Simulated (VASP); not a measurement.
Write the native input for VASP 6.6.1 that does the following.

```
Task                    : density of states
Functional              : PBE
Potentials or basis     : VASP PAW PBE potentials, release 64 (Ni, Si, Er)
Cutoff                  : 520 eV
k mesh                  : 6 × 6 × 6
Occupations             : fermi-dirac, width 0.1 eV
Spin                    : no spin polarisation
Dipole correction       : no
k mesh for the DOS      : 9 × 9 × 9
Occupations for the DOS : tetrahedron
Further INCAR settings  : ALGO = Normal; EDIFF = 1e-07
```

The system is ErSi2Ni2.

```
Ni Si Er
1.0
     0.00000    3.95916    0.00000
     3.95916    0.00000    0.00000
     1.97958    1.97958   -4.74861
Ni Si Er
2 2 1
Direct
  0.75000 0.25000 0.50000
  0.25000 0.75000 0.50000
  0.37200 0.37200 0.25600
  0.62800 0.62800 0.74400
  0.00000 0.00000 0.00000
```

The cell was built by a generator and needn't be a form met in nature.

The input as run:

POSCAR

```
ErSi2Ni2
1.0
    0.0000000000      3.9591634500      0.0000000000
    3.9591634500      0.0000000000      0.0000000000
    1.9795812300      1.9795812300     -4.7486121500
Ni Si Er
2 2 1
Direct
    0.7500000000      0.2500000000      0.5000000000
    0.2500000000      0.7500000000      0.5000000000
    0.3720000000      0.3720000000      0.2560000000
    0.6280000000      0.6280000000      0.7440000000
    0.0000000000      0.0000000000      0.0000000000
```

INCAR.step1

```
SYSTEM = ErSi2Ni2
PREC = Accurate ; ENCUT = 520
EDIFF = 1E-7 ; ISMEAR = -1
SIGMA = 0.1 ; LREAL = .False.
LASPH = .True. ; NELM = 100
ALGO = Normal ; ISIF = 2
LWAVE = .False. ; LCHARG = .True.
LMAXMIX = 6 ; GGA = PE
NBANDS = 33
```

KPOINTS.step1

```
regular mesh
0
Gamma
  6 6 6
  0 0 0
```

INCAR.step2

```
SYSTEM = ErSi2Ni2
PREC = Accurate ; ENCUT = 520
EDIFF = 1E-7 ; ISMEAR = -5
SIGMA = 0.1 ; LREAL = .False.
LASPH = .True. ; NELM = 100
ALGO = Normal ; ISIF = 2
LWAVE = .False. ; LCHARG = .False.
LMAXMIX = 6 ; GGA = PE
LORBIT = 10 ; NEDOS = 2001
ICHARG = 11
```

KPOINTS.step2

```
regular mesh
0
Gamma
  9 9 9
  0 0 0
```

Potentials or basis: VASP PAW PBE potentials, release 64 (Ni, Si, Er).

Command:

```sh
$ cat potpaw_PBE.64/Ni/POTCAR potpaw_PBE.64/Si/POTCAR potpaw_PBE.64/Er/POTCAR > POTCAR
$ cp INCAR.step1 INCAR
$ cp KPOINTS.step1 KPOINTS
$ mpirun -np 1 vasp_std > vasp.out
$ cp INCAR.step2 INCAR
$ cp KPOINTS.step2 KPOINTS
$ mpirun -np 1 vasp_std > vasp.out
```

It gave:

- Valence electrons inside the program's atomic spheres: Ni 9.38; Si 1.66; Er 20.04

Caveat: without U or exact exchange the f levels are misplaced, which can close gaps and shift moments and volumes.

Run time: 7.3 min on 1 thread of AMD EPYC 7R13 Processor (Zen 3), with other jobs on the host, peak memory 0.3 GiB.
